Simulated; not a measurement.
Method: DFT PBE, scalar-relativistic, plane waves, PAW. All cells share a 420 eV cutoff and Γ-centred k meshes spaced about 0.3 Å⁻¹ or finer (0.25 for metals, 2π included). No spin polarisation.

Structures of Zr₇B, relaxed with PBE:

#1. Space group P-6m2 (No. 187), hexagonal, a = 3.331 Å, c = 18.083 Å. Zr on a site of symmetry 3m is surrounded by 3 B at 2.38 Å, 1 Zr at 2.81 Å and 9 Zr at 3.25–3.33 Å; Zr on a second site of symmetry 3m is surrounded by 12 Zr at 3.13–3.33 Å; Zr on a third site of symmetry 3m has 12 Zr at 3.13–3.33 Å; B is surrounded by 6 Zr at 2.38 Å; 1 more site not described.

#2. Space group P-3m1 (No. 164), trigonal, a = 3.306 Å, c = 18.326 Å. Around Zr on a site of symmetry 3m lie 3 B at 2.34 Å and 12 Zr at 3.31–3.34 Å; around Zr on a second site of symmetry 3m lie 12 Zr at 3.15–3.34 Å; Zr on a third site of symmetry 3m has 12 Zr at 3.15–3.31 Å; around B lie 6 Zr at 2.34 Å; 1 more site not described.

#3. Space group R-3 (No. 148), trigonal, a = 8.658 Å, c = 8.052 Å. Zr on a site of symmetry 1 is surrounded by 1 B at 2.34 Å and 12 Zr at 3.21–3.37 Å; around Zr on a site of symmetry -3 lie 12 Zr at 3.22–3.30 Å; B is surrounded by 6 Zr at 2.34 Å.

With PBE the energies per atom relative to #1 are: #2 −103 meV, #3 −74 meV.

Problem. What do the differences become with r2SCAN (500 eV) at these PBE geometries?

Solution. The order stays #2 < #3 < #1.

| cell | group | coarse PBE screen (meV/atom, to 10) | PBE, fine mesh (meV/atom) | r2SCAN at the PBE cell (meV/atom) | r2SCAN pressure (GPa) | gap PBE (eV) | gap r2SCAN (eV) |
| --- | --- | --- | --- | --- | --- | --- | --- |
| #1 | P-6m2 | 0 | 0 | 0 | 0.3 | 0.00 | 0.00 |
| #2 | P-3m1 | -110 | -103 | -103 | 0.5 | 0.00 | 0.00 |
| #3 | R-3 | -80 | -74 | -70 | 0.6 | 0.00 | 0.00 |

Energies count from #1, gaps are read on the mesh, and pressure is positive in compression.

For metals, differences of a few meV/atom aren't resolved. Trial moments fell under 0.15 μB along the way in P-6m2, P-3m1 and R-3; another start might hold them. With atoms moved at random, #2 came back. #1 and #3 had no clear such test and can be saddle points.

Wall time of the runs, where recorded: PBE single point (3 runs, 8 atoms), 21 to 26 s each on one thread; r2SCAN single point (3 runs, 8 atoms), 52 to 73 s each on one thread; PBE cell relaxation (3 runs, 8 atoms), 95 s to 2.9 min each on one thread; PBE phonon run, 32 min on 3 threads. They ran on Intel Xeon at 2.7 GHz. Launch command of the longest: `dft run input.yaml --threads 3 --pin off --max-ram 7680MiB --backend cpu --events-out ev --progress --plain --runs-dir out`. The times give a sense of scale, and aren't a controlled comparison. The hosts were shared with other jobs. The program was a development build.
